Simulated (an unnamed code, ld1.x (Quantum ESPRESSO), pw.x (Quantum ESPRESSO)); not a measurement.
Cs (Z = 55): does the ultrasoft potential hold in the solid?

ld1.x (Quantum ESPRESSO) 7.5 input, shortened:

```
&input
   title='Cs', zed=55., rel=1, dft='PBE', iswitch=3,
   config='[Xe] 5d0 6s1 6p0'
 /
 &inputp
   pseudotype=3, tm=.true., lloc=-2, rcloc=3.25,
   nlcc=.false.,
   which_augfun='PSQ', rmatch_augfun_nc=.true.
 /
6
5S  1  0   2.00   0.00  2.55  2.75  0.0
6S  2  0   1.00   0.00  2.55  2.75  0.0
5P  2  1   6.00   0.00  3.30  4.10  0.0
6P  3  1   0.00   0.00  3.30  4.10  0.0
5D  3  2   0.00   0.00  3.45  4.65  0.0
5D  3  2   0.00   2.00  3.45  4.65  0.0
 &test
   configts(1)='5s2 5p6 5d0 6s1 6p0'
 /
```

Atomic tests: cutoffs needed: 8 Ry and 10 Ry (the cutoffs (Ry, on a coarse ladder) from which the occupation-weighted sum of valence levels, in a spherical-Bessel basis at the reference potential, stays within 10 and 1 mRy of its value at 400 Ry); ghost test: no extra level below or beside the all-electron valence levels (s, p, d, f tested) (spherical-Bessel basis up to 400 Ry, 20 bohr box); configuration tests: test run stopped at test 3 of 7 (negative rho).

Crystal test: sc Cs in pw.x 7.5, no spin, 8³ k-points, Fermi–Dirac smearing 0.01 Ry, cutoffs 40/320 Ry. The reference is all-electron LAPW (unnamed code) with the same functional, mesh and smearing; V0 and B0 come from Birch–Murnaghan fits to the pressures at five volumes. Errors are pseudo minus all-electron; Δ is the rms difference of the E(V) curves that follow from these fits, minima aligned, over ±6 % about the mean V0. Mesh and smearing are coarse, so the numbers serve the comparison and aren't converged zero-temperature values; the lattice is a test structure that the element need not adopt.

```csv
V (Å³/atom),P all-electron (GPa),P pseudo (GPa)
121.191,0.08,0.11
124.380,0.04,0.07
127.569,-0.00,0.03
130.758,-0.03,-0.01
133.947,-0.06,-0.04
```

All-electron: a0 = 5.034 Å (V0 = 127.56 Å³/atom), B0 = 1.4 GPa.

Pseudopotential: mean pressure error (GPa): +0.03; a0 (Å): 5.064; a0 error (%): +0.60; B0 error (%): +0.6; Δ (meV/atom): 0.7. This is a poor potential for the solid. Atomic configuration tests: test run stopped at test 3 of 7 (negative rho).

At the middle volume, how do free energy and pressure move when the wave cutoff is lowered (ecutrho held at 320 Ry)?

```json
{"cutoff (Ry)": "18", "shift of F (meV/atom)": "+0.8", "shift of P (GPa)": "-0.00"}
{"cutoff (Ry)": "24", "shift of F (meV/atom)": "+0.2", "shift of P (GPa)": "-0.00"}
{"cutoff (Ry)": "32", "shift of F (meV/atom)": "+0.1", "shift of P (GPa)": "+0.00"}
```

The run at the middle volume (35 k-points, 16 iterations) took about 46 s on one core of a shared host (Neoverse-V2, 96 threads, 742 GiB, load 64).
